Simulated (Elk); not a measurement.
## Band table of a virtual crystal with nuclear charges 78.75, 30.00

```
cell (Å)
  3.1636 0.0000 0.0000
  0.0000 3.1636 0.0000
  0.0000 0.0000 3.1636
atom  nuclear charge  fractional position
  1  78.75  0.0000 0.0000 0.0000
  2  30.00  0.5000 0.5000 0.5000
```

This is a prototype cell at a chosen volume, and whether it is the ground state is a separate question.

Level of theory: DFT with PBE, scalar-relativistic, in Elk 11.2.3 (with local patches); a Γ-centred 11×11×11 k mesh, Fermi–Dirac smearing of 0.054 eV, R·Kmax = 7.5, lmax = 8, sphere radii Z=78.75 2.40, Zn 2.40 bohr, no spin polarisation. all-electron APW+lo with Dirac cores.

This run: nuclear charges 78.75 and 30.

Fractional nuclear charges stand for the mean of neighbouring elements (virtual-crystal approximation).

Spin–orbit coupling is left out of the bands (the Dirac cores keep it), which matters for the heavy atoms. Elk's basis wasn't converged run by run.

Path points, in fractions of the reciprocal vectors: Γ (0.000, 0.000, 0.000), X (0.000, 0.500, 0.000), M (0.500, 0.500, 0.000), R (0.500, 0.500, 0.500). The distance column jumps between branches of the path. Levels in eV from the Fermi level; bands 14 to 28, counted from the lowest band of the run. The gap is zero.

```
# k(1/Å) point b14 b15 b16 b17 b18 b19 b20 b21 b22 b23 b24 b25 b26 b27 b28
0.000 Γ -10.23 -7.81 -7.81 -7.20 -7.20 -7.20 -4.84 -4.84 -3.00 -3.00 -3.00 5.21 5.21 5.21 9.04
0.199 - -10.06 -7.78 -7.77 -7.20 -7.20 -7.19 -4.86 -4.79 -3.16 -3.16 -3.03 3.96 5.55 5.55 9.78
0.397 - -9.54 -7.69 -7.65 -7.21 -7.21 -7.15 -4.93 -4.68 -3.49 -3.49 -3.06 1.86 6.48 6.48 10.38
0.596 - -8.75 -7.57 -7.50 -7.22 -7.22 -7.11 -5.01 -4.61 -3.86 -3.86 -3.11 -0.04 7.84 7.84 10.72
0.794 - -7.85 -7.47 -7.34 -7.22 -7.22 -7.08 -5.08 -4.84 -4.13 -4.13 -3.14 -1.31 9.49 9.49 10.68
0.993 X -7.50 -7.43 -7.22 -7.22 -7.07 -7.06 -5.19 -5.11 -4.23 -4.23 -3.16 -1.71 10.53 11.33 11.33
1.192 - -7.50 -7.46 -7.40 -7.25 -7.12 -6.66 -5.42 -5.01 -4.15 -3.90 -3.18 -1.69 8.82 9.23 11.12
1.390 - -7.69 -7.59 -7.32 -7.25 -7.23 -5.96 -5.75 -4.69 -3.94 -3.27 -3.24 -1.64 6.67 6.68 11.12
1.589 - -7.86 -7.73 -7.40 -7.37 -7.07 -5.94 -5.14 -4.15 -3.69 -3.34 -2.59 -1.59 4.28 4.83 10.84
1.787 - -7.97 -7.85 -7.47 -7.46 -6.94 -6.00 -4.62 -3.50 -3.41 -3.15 -1.97 -1.59 2.26 3.46 10.60
1.986 M -8.01 -7.90 -7.50 -7.50 -6.90 -6.02 -4.49 -3.43 -3.43 -2.39 -1.68 -1.68 1.28 2.91 10.50
2.220 - -7.97 -7.83 -7.48 -7.44 -6.96 -6.02 -4.68 -3.51 -3.41 -3.09 -2.82 -0.78 1.96 3.97 10.57
2.454 - -7.97 -7.66 -7.42 -7.29 -7.12 -6.37 -5.03 -3.92 -3.82 -3.67 -3.34 0.55 2.25 6.84 10.05
2.688 - -8.39 -7.58 -7.35 -7.34 -7.16 -7.07 -4.87 -4.33 -4.19 -3.71 -3.24 2.00 2.56 8.53 9.92
2.922 - -9.30 -7.66 -7.59 -7.27 -7.21 -7.13 -4.83 -4.64 -3.74 -3.52 -3.13 3.21 3.45 6.89 11.03
3.156 - -9.99 -7.77 -7.76 -7.22 -7.20 -7.17 -4.84 -4.79 -3.21 -3.18 -3.04 4.34 4.68 5.68 10.24
3.390 Γ -10.23 -7.81 -7.81 -7.20 -7.20 -7.20 -4.84 -4.84 -3.00 -3.00 -3.00 5.21 5.21 5.21 9.04
3.636 - -9.97 -7.76 -7.76 -7.21 -7.21 -7.16 -4.82 -4.82 -3.26 -3.11 -3.11 4.53 4.98 4.98 10.56
3.882 - -9.20 -7.60 -7.60 -7.26 -7.26 -7.11 -4.70 -4.70 -3.73 -3.40 -3.40 3.71 4.46 4.46 13.44
4.128 - -8.15 -7.42 -7.42 -7.34 -7.34 -7.14 -4.49 -4.49 -3.85 -3.76 -3.76 3.23 3.95 3.95 11.58
4.373 - -7.60 -7.42 -7.42 -7.25 -7.25 -6.76 -4.65 -4.65 -3.65 -3.65 -3.10 2.93 3.64 3.64 8.43
4.619 - -7.62 -7.46 -7.46 -7.10 -7.10 -6.14 -5.17 -5.17 -3.08 -3.08 -1.32 2.54 3.60 3.60 6.19
4.865 - -7.55 -7.48 -7.48 -6.97 -6.97 -5.88 -5.63 -5.63 -2.55 -2.55 1.16 1.99 3.81 3.81 5.09
5.110 R -7.48 -7.48 -7.48 -6.90 -6.90 -5.83 -5.83 -5.83 -2.36 -2.36 1.53 3.97 4.01 4.01 4.01
5.345 - -7.54 -7.49 -7.47 -6.99 -6.93 -5.85 -5.65 -5.64 -2.61 -2.44 1.67 1.70 3.03 4.52 5.10
5.579 - -7.64 -7.50 -7.45 -7.16 -7.04 -5.88 -5.28 -5.26 -3.25 -2.83 -0.14 0.58 3.45 5.49 5.81
5.813 - -7.69 -7.48 -7.41 -7.30 -7.17 -5.85 -5.18 -4.87 -3.94 -3.33 -1.13 -1.02 5.04 6.16 7.16
6.047 - -7.65 -7.43 -7.38 -7.34 -7.23 -5.81 -5.72 -4.54 -4.53 -3.33 -2.47 -1.53 7.04 7.38 7.99
6.281 - -7.49 -7.47 -7.42 -7.26 -7.13 -6.58 -5.46 -4.97 -4.31 -3.64 -3.19 -1.68 9.22 9.24 9.28
6.515 X -7.50 -7.43 -7.22 -7.22 -7.07 -7.06 -5.19 -5.11 -4.23 -4.23 -3.16 -1.71 10.53 11.33 11.33
7.919 R -7.48 -7.48 -7.48 -6.90 -6.90 -5.83 -5.83 -5.83 -2.36 -2.36 1.53 3.97 4.01 4.01 4.01
8.167 - -7.54 -7.49 -7.49 -7.05 -6.89 -5.87 -5.60 -5.60 -2.75 -2.33 1.81 2.34 2.73 2.73 6.63
8.416 - -7.71 -7.50 -7.50 -7.43 -6.90 -5.94 -4.99 -4.99 -3.60 -2.36 0.89 0.89 1.61 2.36 7.71
8.664 - -7.92 -7.77 -7.50 -7.50 -6.90 -6.00 -4.26 -4.10 -4.10 -2.38 -0.75 -0.75 1.35 2.77 9.40
8.912 M -8.01 -7.90 -7.50 -7.50 -6.90 -6.02 -4.49 -3.43 -3.43 -2.39 -1.68 -1.68 1.28 2.91 10.50
```

Time and hardware: the Elk run behind this (2 atoms in its input) needed 34 s of wall time on one thread of Arm Neoverse V1. Command: `OMP_NUM_THREADS=1 elk`. The host was shared, so the time is rough.
